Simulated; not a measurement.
Molecular dynamics on a 1×1×1 supercell (4 atoms) of AlBSb2 (ordering on zincblende), relaxed with r2SCAN. Forces come from PBE in a PAW code: a Langevin thermostat at fixed volume, 200 K, steps of 1 fs. Classical nuclei, no spin polarisation; a few dozen steps show the first response, not equilibrium. The structure comes from a prototype and may be hypothetical.

```yaml
crystal:
  lattice:
    - [2.0150298025, 1.1633779989, 6.7555684047]
    - [-2.0150298025, 1.1633779989, 6.7555684047]
    - [0.0, -2.3267559977, 6.7555684047]
  atoms:
    - { symbol: B, position: [0.9986268318, -0.0013731682, -0.0013731682] }
    - { symbol: Al, position: [0.498847263, 0.498847263, 0.498847263] }
    - { symbol: Sb, position: [0.3668812457, 0.3668812457, 0.3668812457] }
    - { symbol: Sb, position: [0.8856446595, 0.8856446595, 0.8856446595] }
kpoints:
  mp_grid: { grid: [4, 4, 4] }
hamiltonian:
  xc: pbe
scf:
  occupations: { method: fermi_dirac, width: 0.02 }
md:
  ensemble: nvt_langevin
  temperature: 200
  timestep: 1.0
  n_steps: 40
  initial_velocities: maxwell_boltzmann
  seed: 3153
```

Run as `dft run input.yaml --threads 4 --pin off --max-ram 3686MiB --backend cpu --events-out ev --progress --plain --runs-dir out`. It took 120 s on 4 threads of Intel(R) Xeon(R) Processor @ 2.50GHz (Skylake/Cascade Lake), on a shared host, load about 0.8 per core; peak host memory 0.44 GiB.

Task: How do temperature and energy develop?

Result: The temperature starts at 150 K, is lowest at step 18 (56 K, 18 fs) and ends at 143 K. The thermostat hasn't had time to restore it. The atoms start on their lattice sites with kinetic energy alone, so much of it first passes into potential energy. The first value is 3/4 of the setting, since velocities are drawn without the motion of the centre of mass and T is counted over all atoms. By the last step the atoms have moved 0.03 Å in the root mean square, the drift of the whole cell taken out, 0.05 Å at most.
```tsv
step	t (fs)	T (K)	free energy F from step 0 (meV/atom)	kinetic energy (meV/atom)	largest force (eV/Å)
0	0	150	0.0	19.4	0.17
1	1	189	0.0	24.4	0.20
2	2	215	0.2	27.8	0.23
3	3	229	0.8	29.6	0.27
4	4	214	1.8	27.7	0.33
5	5	184	2.9	23.8	0.43
6	6	185	4.4	24.0	0.53
7	7	184	6.2	23.7	0.62
8	8	174	8.1	22.4	0.71
9	9	152	10.2	19.6	0.79
10	10	135	12.4	17.4	0.87
11	11	135	14.6	17.4	0.94
12	12	117	16.9	15.2	1.00
13	13	113	19.1	14.6	1.05
14	14	88	21.2	11.4	1.10
15	15	64	22.9	8.3	1.14
16	16	69	24.0	8.9	1.16
17	17	59	24.6	7.6	1.17
18	18	56	24.7	7.2	1.16
19	19	60	24.6	7.7	1.14
20	20	67	24.2	8.6	1.11
21	21	78	23.3	10.1	1.07
22	22	95	22.3	12.3	1.03
23	23	103	21.2	13.3	0.97
24	24	107	20.1	13.8	0.92
25	25	101	18.9	13.1	0.85
26	26	93	17.7	12.0	0.80
27	27	105	16.6	13.5	0.74
28	28	106	15.4	13.7	0.70
29	29	132	14.0	17.0	0.70
30	30	122	12.8	15.8	0.71
31	31	154	11.7	19.9	0.72
32	32	133	10.7	17.1	0.72
33	33	133	9.8	17.2	0.72
34	34	119	9.1	15.4	0.72
35	35	95	8.6	12.3	0.73
36	36	121	8.2	15.7	0.73
37	37	122	7.9	15.8	0.72
38	38	123	7.5	16.0	0.71
39	39	138	7.0	17.9	0.68
40	40	143	6.6	18.5	0.65
```

Positions (Å) and forces (eV/Å) at step 40:
```
B    2.000   1.155   6.707    -0.031   0.010   0.385
Al   0.001  -0.038  10.055     0.234   0.283   0.542
Sb  -0.023  -0.007   7.436     0.045  -0.003  -0.565
Sb   0.028  -0.002  17.961    -0.248  -0.289  -0.362
```
